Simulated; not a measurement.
Consider a crystal of Ho4S in space group P-3m1 (No. 164), with Ho on 2d and 2d; S on 1a. Recipe of this trial structure of Ho4S: species swapped into a database cell of Co4H, with Ho on the Co sites and S on the H sites.

All numbers below come from DFT PBE, scalar-relativistic, plane waves, PAW, and for the lanthanide a 4f-in-core norm-conserving potential. Cutoff 690 eV, Γ-centred mesh, Gaussian smearing, no spin polarisation.

Energies over the elements count from the elements' standard structures at the same level, with no fitted energy shifts.

Problem. Give the relaxed lattice parameters and positions.

Solution.

Space group P-3m1 (No. 164). a = 3.659 Å, b = 3.659 Å, c = 11.974 Å, α = 90.00°, β = 90.00°, γ = 120.00°
```csv
atom,site,symmetry,x,y,z
Ho,2d,3m.,0.3333,0.6667,0.8563
Ho,2d,3m.,0.3333,0.6667,0.3842
S,1a,-3m.,0.0000,0.0000,0.0000
```

Ho on its first site has 3 S at 2.72 Å, 9 Ho at 3.57–3.66 Å and 3 Ho at 4.04 Å; Ho on its second site has 12 Ho at 3.49–3.66 Å; S has 6 Ho at 2.72 Å. Another local minimum with the same sites may exist.

Problem. And its energy and gap?

Solution. The energy over the elements is −0.75 eV/atom and the gap on the 12×12×4 mesh of the 5-atom cell is 0 eV (a metal). Whether it is stable depends on the other phases of the system, which aren't compared here.

The last run used Gaussian smearing of 0.10 eV. The reference form of S is held partly by dispersion forces, which this level lacks. A later test with randomly moved atoms came back to the same energy, though modes that don't fit the test's cell weren't probed.

The lanthanide is trivalent by construction, without f bands, f moments or other valences. The reference runs of the other elements, and any phases without the lanthanide, used 420 eV, which shifts energies against them by under 10 meV/atom. The lanthanide's reference is the lowest of its hcp, dhcp and fcc cells.

Of two of the runs behind this (PBE cell relaxation; inputs of 5 atoms), the shorter took 13 s of wall time and the longer 82 s, on one thread of Intel Xeon 6975P-C (Granite Rapids). Launch command: `dft run input.yaml --threads 1 --pin off --max-ram 2816MiB --backend cpu --events-out ev --progress --plain --runs-dir out`. The hosts were shared, so the times are rough. The program was a development build.
